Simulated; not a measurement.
CoP:

```
CELL_PARAMETERS angstrom
2.73911 0.00000 0.00000
0.00000 2.73911 0.00000
0.00000 0.00000 2.96042
ATOMIC_POSITIONS crystal
Co 0.00000 0.00000 0.00000
P 0.50000 0.50000 0.50000
```

The cell was built by a generator and needn't be a form met in nature.

* Program: an electronic-structure code
* Task: relaxation of cell and atoms
* Functional: HSEsol
* Potentials or basis: built-in PAW
* Cutoff: 420 eV (not typed: the program's choice for these potentials)
* k mesh: 5 × 5 × 5
* Occupations: fermi-dirac, width 0.05 eV
* Spin: collinear spin, ferromagnetic start
* Starting moments: [2.0, 0.0] μB

At the start: volume 11.11 Å³/atom.

Question: How do energy, volume and symmetry change on relaxing?

Answer: It ends after 8 steps and the volume is 10.48 Å³/atom (-5.6 %); space group P4/mmm (No. 123, to 0.05 Å); moment 0.64 μB per cell.

Step by step:
```csv
step,energy change (eV),largest force (eV/Å),volume (Å³)
1,0.0000,0.0000,22.21
2,-0.0423,0.0000,21.58
3,-0.0629,0.0000,21.01
4,-0.0632,0.0000,20.97
5,-0.0633,0.0000,20.95
6,-0.0609,0.0000,20.95
7,-0.0609,0.0000,20.96
8,-0.0609,0.0000,20.96
```

Final structure:
```cif
data_structure
_symmetry_space_group_name_H-M 'P 1'
_symmetry_Int_Tables_number 1
_cell_length_a 2.6504
_cell_length_b 2.6504
_cell_length_c 2.9839
_cell_angle_alpha 90.000
_cell_angle_beta 90.000
_cell_angle_gamma 90.000
_cell_volume 20.96
loop_
_atom_site_label
_atom_site_type_symbol
_atom_site_fract_x
_atom_site_fract_y
_atom_site_fract_z
_atom_site_occupancy
Co1 Co 0.00000 0.00000 0.00000 1
P1 P 0.50000 0.50000 0.50000 1
```

Caveat: the k mesh is coarse (spacing up to 0.46 Å⁻¹), so the values aren't converged, least of all with exact exchange; the magnetic or orbital state may not be the lowest; the plane-wave basis is chosen anew once the cell has moved, so the energies of steps on either side of that aren't comparable; a cell with one magnetic atom can't hold antiferromagnetic order, which such compounds often take; the PAW data sets come from PBE, with cores solved anew for the run's functional, which leaves a small shift of forces and pressure.

A run of the HSEsol cell relaxation behind this (2 atoms in its input) took 2.7 min of wall time on 2 threads of Arm Neoverse V1, with a peak memory of 0.69 GiB. The command was `dft run input.yaml --threads 2 --pin off --max-ram 5632MiB --backend cpu --events-out ev --progress --plain --runs-dir out`. The host was shared, and the program was a development build.
